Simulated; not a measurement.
A sheet of Zr2CCl2 under strain

A free-standing layer, 5 atoms in a cell of 3.410 × 3.410 Å at 120° (terminated MXene, fcc type), 5.97 Å between its outer nuclei, built from a prototype, its stability not tested in these runs. The program: PBE+D3(BJ), PAW, 420 eV, 12×12×1 mesh. It is strained by x per cent equally along both axes, atoms relaxed; y is the tensile stress along x per length. The small cell can't ripple, as a free sheet would under compression.

```tsv
x (%)	y (N/m)	vacuum level over E_F (eV)
-4.0	-8.99	4.30
-2.0	-4.63	4.27
0.0	-0.02	4.30
2.0	?	?
4.0	7.43	4.43
7.0	11.62	4.54
```

Q: Fit y = c1 x + c2 x² to the other rows, give the stiffness, and predict the missing row.

A: Least squares on the rows shown. y = 2.059 x − 0.05596 x². The stiffness C11 + C12 is 100 c1 = 206 N/m, and the parabola would peak at x = 18 %, far outside the rows, so that is no strength. At x = 2.0 the fit asked for gives 3.89 N/m. The run gave 4.02 N/m, so the fit is 0.13 N/m too low, within the rms miss on the fitted rows (0.15 N/m).

In the withheld run the vacuum level lies 4.35 eV over E_F.

Wall-clock times with 5 atoms in the input, where recorded: PBE+D3(BJ) cell relaxation, 35 s; PBE+D3(BJ) relaxation (5 runs), 29 to 45 s each. They ran on one thread (processor not recorded). The times give a sense of scale, and aren't a controlled comparison. The program was a development build.
